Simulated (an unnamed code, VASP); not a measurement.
# Two plane-wave programs on Bi2S

The input INCAR:

```
SYSTEM = Bi2S
PREC = Accurate
ENCUT = 520
EDIFF = 1E-6
ISMEAR = 0
SIGMA = 0.05
LREAL = .False.
LASPH = .True.
NELM = 150
ALGO = Normal
ISIF = 2
LWAVE = .False.
LCHARG = .False.
ISPIN = 2
MAGMOM = 0 0 2
LORBIT = 11
LDIPOL = .True.
IDIPOL = 3
DIPOL = 0.5 0.5 0.330
GGA = PE
IVDW = 12
NBANDS = 29
```

File KPOINTS:

```
regular mesh
0
Gamma
  6 6 1
  0 0 0
```

Contents of POSCAR:

```
Bi2S
1.0
    4.2790191370      0.0000000000      0.0000000000
   -2.1395095685      3.7057392760      0.0000000000
    0.0000000000      0.0000000000     18.7471505502
Bi S
2 1
Direct
    0.3333333333      0.6666666667      0.3065612843
    0.6666666667      0.3333333333      0.2133657587
    0.6666666667      0.3333333333      0.4713863329
```

Input for the unnamed code:

```yaml
crystal:
  lattice:
    - [4.279019137, 0.0, 0.0]
    - [-2.1395095685, 3.705739276, 0.0]
    - [0.0, 0.0, 18.7471505502]
  atoms:
    - { symbol: Bi, position: [0.3333333333, 0.6666666667, 0.3065612843] }
    - { symbol: Bi, position: [0.6666666667, 0.3333333333, 0.2133657587] }
    - { symbol: S, position: [0.6666666667, 0.3333333333, 0.4713863329], spin: 2.0 }
basis:
  ecutwfc: 420
kpoints:
  mp_grid: { grid: [6, 6, 1] }
hamiltonian:
  xc: pbe
  dispersion: d3bj
scf:
  occupations: { method: gaussian, width: 0.05 }
output:
  forces: true
  eigenvalues: true
  populations: true
magnetization:
  spin_polarized: true
efield:
  axis: 3
  dipole_correction: true
  ramp_width: 0.04
```

Alike in both runs: task single point; functional PBE; dispersion D3(BJ); k mesh 6 × 6 × 1; occupations gaussian, width 0.05 eV; collinear spin.

|  | VASP | unnamed code |
| --- | --- | --- |
| version | VASP 6.6.1 | unnamed code |
| potentials or method | VASP PAW PBE potentials, release 64 (Bi_d, S) | scalar-relativistic, plane waves, PAW |
| plane-wave cutoff (eV) | 520 | 420 |
| valence electrons in the cell | 36 | 36 |

The unnamed code gave:

* gap on the k mesh at the Fermi level (eV): none
* rms of the force components (eV/Å): 0.305
* net moment per atom (μB): 0.63
* size of the moment on the site where the two differ most (μB): 1.67

Question: What did VASP give for the same quantities?

Answer: gap on the k mesh at the Fermi level (eV): none; rms of the force components (eV/Å): 0.311; net moment per atom (μB): 0.63; size of the moment on the site where the two differ most (μB): 1.03.

Site moments also hang on the region over which each program counts them. Atom by atom the forces differ by 0.007 eV/Å (rms over components). A gap of «none» marks a metal or a gap that the smearing closes.

Caveats: spin-orbit coupling is left out, which moves the levels of the heavy elements.

Run times:

- unnamed code: 14 s of wall time on 1 thread of an Arm Neoverse V2, started by `dft run input.yaml --threads 1 --pin off --max-ram 3072MiB --backend cpu --events-out ev --progress --plain --runs-dir out`.

Each run was timed once on a host shared with other jobs, which can slow it. A time includes anything else that the run computed. The unnamed code was a development build.
